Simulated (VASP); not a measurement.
# Li2O in VASP: work function with LDA

Aim: the work function of Li2O with LDA.

Program: VASP 6.6.1. These are calculated values, not measurements. Logs are shortened: lines on timing, memory, paths and dates and some standing lists are left out, and cuts for length are marked.

### 1 Starting point

The cell holds a slab with vacuum, 15 atoms: a = 3.172 Å, b = 3.172 Å, c = 25.654 Å, α = 90.00°, β = 90.00°, γ = 120.00°.

The cell was built by a generator and needn't be a form met in nature.

### 2 Work function, LDA

File INCAR:

```
SYSTEM = Li2O
ALGO     = Normal         ! electronic algorithm
DIPOL    = 0.5 0.5 0.500
EDIFF    = 1E-7           ! SCF threshold, eV
ENCUT    = 520            ! plane-wave cutoff, eV
GGA      = CA             ! functional
IDIPOL   = 3            
ISIF     = 2              ! what is computed and relaxed
ISMEAR   = 0              ! smearing method
KPAR     = 4            
LASPH    = .True.         ! aspherical terms in the spheres
LCHARG   = .True.         ! write CHGCAR
LDIPOL   = .True.       
LREAL    = .False.        ! projectors in reciprocal space
LVACPOTAV= .True.       
LVHAR    = .True.       
LWAVE    = .False.        ! write WAVECAR
NELM     = 80             ! most SCF steps
PREC     = Accurate       ! precision mode
SIGMA    = 0.03           ! smearing width, eV
```

File KPOINTS:

```
k-points
0
Gamma
  9 9 1
  0 0 0
```

File POSCAR:

```
Li2O                                    
1.0
    3.1717981800      0.0000000000      0.0000000000
   -1.5858990900      2.7468577900      0.0000000000
    0.0000000000      0.0000000000     25.6538813400
  Li              O             
    10     5
Direct
     0.0000000000000000    0.0000000000000000    0.2728060035797621
     0.3333330000000032    0.6666669999999968    0.3225727152774571
     0.6666669999999968    0.3333330000000032    0.3732988109810482
     0.0000000000000000    1.0000000000000000    0.4239985157529605
     0.3333330000000032    0.6666669999999968    0.4746645159121429
     0.6666669999999968    0.3333330000000032    0.5253354840878570
     0.0000000000000000    0.0000000000000000    0.5760014842470393
     0.3333330000000032    0.6666669999999968    0.6267011890189588
     0.6666669999999968    0.3333330000000032    0.6774272847225430
     0.0000000000000000    0.0000000000000000    0.7271939964202380
     0.6666669999999968    0.3333330000000032    0.2969606970624299
     0.3333330000000032    0.6666669999999968    0.3986422103240468
     0.0000000000000000    0.0000000000000000    0.4999980999999991
     0.6666669999999968    0.3333330000000032    0.6013539896759514
     0.3333330000000032    0.6666669999999968    0.7030393029375701
```

Potentials or basis: VASP PAW LDA potentials, release 64 (Li_sv, O).

Launch:

```console
> cat potpaw_LDA.64/Li_sv/POTCAR potpaw_LDA.64/O/POTCAR > POTCAR
> mpirun -np 4 vasp_std > vasp.out
```

OUTCAR:

```text
SYSTEM = Li2O
   EDIFF = 1E-7
   ENCUT = 520
   GGA = CA
   ISIF = 2
   ISMEAR = 0
   LASPH = .True.
   LREAL = .False.
   NELM = 80
   PREC = Accurate

 ion  position               nearest neighbor table
   1  0.000  0.000  0.273-  11 1.93  11 1.93  11 1.93   2 2.23   2 2.23   2 2.23
   2  0.333  0.667  0.323-  11 1.95  11 1.95  11 1.95  12 1.95   1 2.23   1 2.23   1 2.23   3 2.25
                             3 2.25   3 2.25
   3  0.667  0.333  0.373-  12 1.94  12 1.94  12 1.94  11 1.96   4 2.25   4 2.25   4 2.25   2 2.25
                             2 2.25   2 2.25
   4  0.000  0.000  0.424-  12 1.94  12 1.94  12 1.94  13 1.95   5 2.25   5 2.25   5 2.25   3 2.25
                             3 2.25   3 2.25
   5  0.333  0.667  0.475-  13 1.94  13 1.94  13 1.94  12 1.95   4 2.25   4 2.25   4 2.25   6 2.25
                             6 2.25   6 2.25
   6  0.667  0.333  0.525-  13 1.94  13 1.94  13 1.94  14 1.95   7 2.25   7 2.25   7 2.25   5 2.25
                             5 2.25   5 2.25
   7  0.000  0.000  0.576-  14 1.94  14 1.94  14 1.94  13 1.95   6 2.25   6 2.25   6 2.25   8 2.25
                             8 2.25   8 2.25
   8  0.333  0.667  0.627-  14 1.94  14 1.94  14 1.94  15 1.96   7 2.25   7 2.25   7 2.25   9 2.25
                             9 2.25   9 2.25
   9  0.667  0.333  0.677-  15 1.95  15 1.95  15 1.95  14 1.95  10 2.23  10 2.23  10 2.23   8 2.25
                             8 2.25   8 2.25
  10  0.000  0.000  0.727-  15 1.93  15 1.93  15 1.93   9 2.23   9 2.23   9 2.23
  11  0.667  0.333  0.297-   1 1.93   1 1.93   1 1.93   2 1.95   2 1.95   2 1.95   3 1.96
  12  0.333  0.667  0.399-   3 1.94   3 1.94   3 1.94   4 1.94   4 1.94   4 1.94   5 1.95   2 1.95

  13  0.000  0.000  0.500-   5 1.94   5 1.94   5 1.94   6 1.94   6 1.94   6 1.94   4 1.95   7 1.95

  14  0.667  0.333  0.601-   8 1.94   8 1.94   8 1.94   7 1.94   7 1.94   7 1.94   6 1.95   9 1.95

  15  0.333  0.667  0.703-  10 1.93  10 1.93  10 1.93   9 1.95   9 1.95   9 1.95   8 1.96

  LATTYP: Found a hexagonal cell.
 ALAT       =     3.1717981800
 C/A-ratio  =     8.0881190682

  Lattice vectors:

 A1 = (   3.1717981800,   0.0000000000,   0.0000000000)
 A2 = (  -1.5858990900,   2.7468577900,   0.0000000000)
 A3 = (   0.0000000000,   0.0000000000,  25.6538813400)

Analysis of symmetry for initial positions (statically):
=====================================================================
 Subroutine PRICEL returns:
 Original cell was already a primitive cell.

 Routine SETGRP: Setting up the symmetry group for a
 hexagonal supercell.

 Subroutine GETGRP returns: Found 12 space group operations
 (whereof 12 operations were pure point group operations)
 out of a pool of 24 trial point group operations.

The static configuration has the point symmetry D_3d.

Analysis of symmetry for dynamics (positions and initial velocities):
=====================================================================
 Subroutine PRICEL returns:
 Original cell was already a primitive cell.

 Routine SETGRP: Setting up the symmetry group for a
 hexagonal supercell.

 Subroutine GETGRP returns: Found 12 space group operations
 (whereof 12 operations were pure point group operations)
 out of a pool of 24 trial point group operations.

The dynamic configuration has the point symmetry D_3d.

 Subroutine INISYM returns: Found 12 space group operations
 (whereof 12 operations are pure point group operations),
 and found     1 'primitive' translations

----------------------------------------------------------------------------------------

                                     Primitive cell

  volume of cell :     223.5089

  direct lattice vectors                    reciprocal lattice vectors
     3.171798180  0.000000000  0.000000000     0.315278572  0.182026169  0.000000000
    -1.585899090  2.746857790  0.000000000     0.000000000  0.364052338  0.000000000
     0.000000000  0.000000000 25.653881340     0.000000000  0.000000000  0.038980456

  length of vectors
     3.171798180  3.171798172 25.653881340     0.364052337  0.364052338  0.038980456

  position of ions in fractional coordinates (direct lattice)
     0.000000000  0.000000000  0.272806004
     0.333333000  0.666667000  0.322572715
     0.666667000  0.333333000  0.373298811
     0.000000000  0.000000000  0.423998516
     0.333333000  0.666667000  0.474664516
     0.666667000  0.333333000  0.525335484
     0.000000000  0.000000000  0.576001484
     0.333333000  0.666667000  0.626701189
     0.666667000  0.333333000  0.677427285
     0.000000000  0.000000000  0.727193996
     0.666667000  0.333333000  0.296960697
     0.333333000  0.666667000  0.398642210
[... 32 lines left out ...]
  Cartesian coordinates                     Fractional coordinates (reciprocal lattice)
     0.035030952  0.020225130  0.000000000     0.111111111  0.000000000  0.000000000
     0.000000000  0.040450260  0.000000000     0.000000000  0.111111111  0.000000000
     0.000000000  0.000000000  0.038980456     0.000000000  0.000000000  1.000000000

  Length of vectors
     0.040450260  0.040450260  0.038980456

  Shift w.r.t. Gamma in fractional coordinates (k-lattice)
     0.000000000  0.000000000  0.000000000

 Subroutine IBZKPT returns following result:
 ===========================================

 Found     12 irreducible k-points:

 Following reciprocal coordinates:
            Coordinates               Weight
  0.000000  0.000000  0.000000      1.000000
  0.111111 -0.000000  0.000000      6.000000
  0.222222 -0.000000  0.000000      6.000000
  0.333333  0.000000  0.000000      6.000000
  0.444444 -0.000000  0.000000      6.000000
  0.111111  0.111111  0.000000      6.000000
  0.222222  0.111111  0.000000     12.000000
  0.333333  0.111111  0.000000     12.000000
  0.444444  0.111111  0.000000      6.000000
  0.222222  0.222222  0.000000      6.000000
  0.333333  0.222222  0.000000     12.000000
  0.333333  0.333333  0.000000      2.000000
   k-points           NKPTS =     12   k-points in BZ     NKDIM =     12   number of bands    NBANDS=     38
   number of dos      NEDOS =    301   number of ions     NIONS =     15
   total plane-waves  NPLWV = 110592
   dimension x,y,z NGX =    24 NGY =   24 NGZ =  192
   dimension x,y,z NGXF=    48 NGYF=   48 NGZF=  384
   ions per type =              10   5
   NGX,Y,Z   is equivalent  to a cutoff of  12.58, 12.58, 12.44 a.u.
   NGXF,Y,Z  is equivalent  to a cutoff of  25.16, 25.16, 24.88 a.u.
 SYSTEM =  Li2O
   PREC   = accura    normal or accurate (medium, high low for compatibility)
   ISTART =      0    job   : 0-new  1-cont  2-samecut
   ICHARG =      2    charge: 1-file 2-atom 10-const
   ISPIN  =      1    spin polarized calculation?
   LNONCOLLINEAR =      F non collinear calculations
   LSORBIT =      F    spin-orbit coupling
   LASPH  =      T    aspherical Exc in radial PAW
   ENCUT  =  520.0 eV  38.22 Ry    6.18 a.u.   5.90  5.90 47.70*2*pi/ulx,y,z
   NELM   =     80;   NELMIN=  2; NELMDL= -5     # of ELM steps
   EDIFF  = 0.1E-06   stopping-criterion for ELM
   LREAL  =      F    real-space projection
   EDIFFG = 0.1E-05   stopping-criterion for IOM
   NSW    =      0    number of steps for IOM
   IBRION =     -1    ionic relax: 0-MD 1-quasi-New 2-CG
   NFREE  =      0    steps in history (QN), initial steepest desc. (CG)
   ISIF   =      2    stress and relaxation
   ISYM   =      2    0-nonsym 1-usesym 2-fastsym
   POTIM  = 0.5000    time-step for ionic-motion
   TEBEG  =    0.0;   TEEND  =   0.0 temperature during run
   PSTRESS=    0.0 pullay stress
   NELECT =      60.0000    total number of electrons
   NUPDOWN=      -1.0000    fix difference up-down
   EMIN   =  10.00;   EMAX   =-10.00  energy-range for DOS
   EFERMI =   0.00;   METHOD = LEGACY
   ISMEAR =     0;   SIGMA  =   0.03  broadening in eV -4-tet -1-fermi 0-gaus
   EFERMI_NEDOS =   21; number of points for ismear=-14 and -15
   IALGO  =     38    algorithm
   IMIX   =      4    mixing-type and parameters
     AMIX     =   0.40;   BMIX     =  1.00
     AMIX_MAG =   1.60;   BMIX_MAG =  1.00
  volume/ion in A,a.u.               =      14.90       100.55
  Fermi-wavevector in a.u.,A,eV,Ry     =   1.056072  1.995687 15.174424  1.115289
  Thomas-Fermi vector in A             =   2.191294
   LORBIT       =      0    0 simple, 1 ext, 2 COOP (PROOUT), +10 PAW based schemes
   GGA     = CA    functional components
   LHFCALC =     F    Hartree Fock is set to
   AEXX    =    0.0000 exact exchange contribution
   IVDW    =     0    specifies the selected vdW correction
   LEPSILON=     F    determine dielectric tensor
   LRPA    =     F    only Hartree local field effects (RPA)
 non-spin polarized calculation
 Gauss-broadening in eV      SIGMA  =   0.03
  energy-cutoff  :      520.00
  volume of cell :      223.51
 maximum number of plane-waves:      6066
 NGX is ok and might be reduce to    24
   NGX = 11   NGY = 11   NGZ = 95

 number of electron      60.0000014 magnetization

 dipolmoment           0.000000      0.000000      0.000779 electrons x Angstroem

 Free energy of the ion-electron system (eV)
  ---------------------------------------------------
  ext. energy  EPLUGINS =         0.00000000
  ---------------------------------------------------
  free energy    TOTEN  =       -77.96442603 eV

  energy without entropy =      -77.96442603  energy(sigma->0) =      -77.96442603

 E-fermi :  -1.0609     XC(G=0):  -5.9618

 val. band max:       -1.2425710266   @ k =   0.0000   0.0000   0.0000
 cond. band min:       1.8774846031   @ k =   0.0000   0.0000   0.0000
 fundamental gap:      3.1200556297
 Fermi energy:        -1.0608890808

 k-point     1 :       0.0000    0.0000    0.0000
  band No.  band energies     occupation
      1     -43.3688      2.00000
      2     -43.3526      2.00000
      3     -42.9960      2.00000
      4     -42.9390      2.00000
      5     -42.8618      2.00000
      6     -42.7733      2.00000
[... 481 lines left out ...]
     37       7.7238      0.00000
     38       7.7740      0.00000

------------------------ aborting loop because EDIFF is reached ----------------------------------------

  FORCE on cell =-STRESS in cart. coord.  units (eV):
  Direction    XX          YY          ZZ          XY          YZ          ZX
  --------------------------------------------------------------------------------------
  -------------------------------------------------------------------------------------
  Total       -1.6199645     -1.6199645     -0.1643486     -0.0000000      0.0000000      0.0000000
  in kB      -11.6123812    -11.6123811     -1.1780990     -0.0000000      0.0000000      0.0000000
  external PRESSURE =      -8.1342871 kB  Pullay stress =       0.0000000 kB

 VOLUME and BASIS-vectors are now :
 -----------------------------------------------------------------------------
  energy-cutoff  :      520.00
  volume of cell :      223.51
      direct lattice vectors                 reciprocal lattice vectors
     3.171798180  0.000000000  0.000000000     0.315278572  0.182026169  0.000000000
    -1.585899090  2.746857790  0.000000000     0.000000000  0.364052338  0.000000000
     0.000000000  0.000000000 25.653881340     0.000000000  0.000000000  0.038980456

 POSITION                                       TOTAL-FORCE (eV/Angst)
 -----------------------------------------------------------------------------------
      0.00000      0.00000      6.99853         0.000000      0.000000      0.002450
     -0.00000      1.83124      8.27524        -0.000000      0.000000     -0.005112
      1.58590      0.91562      9.57656        -0.000000     -0.000000     -0.000120
      0.00000      0.00000     10.87721         0.000000      0.000000     -0.002782
     -0.00000      1.83124     12.17699        -0.000000      0.000000     -0.004126
      1.58590      0.91562     13.47689         0.000000     -0.000000      0.004126
      0.00000      0.00000     14.77667         0.000000      0.000000      0.002782
     -0.00000      1.83124     16.07732         0.000000      0.000000      0.000120
      1.58590      0.91562     17.37864        -0.000000      0.000000      0.005112
      0.00000      0.00000     18.65535         0.000000      0.000000     -0.002450
      1.58590      0.91562      7.61819         0.000000     -0.000000     -0.003647
     -0.00000      1.83124     10.22672         0.000000      0.000000      0.002478
      0.00000      0.00000     12.82689         0.000000      0.000000     -0.000000
      1.58590      0.91562     15.42706        -0.000000      0.000000     -0.002478
     -0.00000      1.83124     18.03569        -0.000000      0.000000      0.003647
 -----------------------------------------------------------------------------------
    total drift:                               -0.000000     -0.000000      0.247464

  FREE ENERGIE OF THE ION-ELECTRON SYSTEM (eV)
  ---------------------------------------------------
  free  energy   TOTEN  =       -77.9644260267 eV

  energy  without entropy=      -77.9644260267  energy(sigma->0) =      -77.96442603

 vacuum level on the upper side and lower side of the slab         2.973         2.957
```

Wall time 94 s (4 MPI ranks of Intel Xeon Platinum 8488C (Sapphire Rapids), shared host); peak memory 0.28 GiB.

Results:

* Free energy: -77.9644 eV
* Largest force: 0.005 eV/Å
* Band gap on the k mesh: 3.12 eV, direct
* Ionisation potential of the upper face: 4.22 eV

Forces on the atoms (eV/Å):
```
Li   0.000  0.000  0.002
Li   0.000  0.000 -0.005
Li   0.000  0.000  0.000
Li   0.000  0.000 -0.003
Li   0.000  0.000 -0.004
Li   0.000  0.000  0.004
Li   0.000  0.000  0.003
Li   0.000  0.000  0.000
Li   0.000  0.000  0.005
Li   0.000  0.000 -0.002
O    0.000  0.000 -0.004
O    0.000  0.000  0.002
O    0.000  0.000  0.000
O    0.000  0.000 -0.002
O    0.000  0.000  0.004
```

Caveat: the cutoff is under 1.25 times the usual one of these potentials, so pressure, stress and relaxed cells hold a basis-set (Pulay) error. Expect the measured gap to be larger: semilocal functionals such as LDA lack the derivative discontinuity.
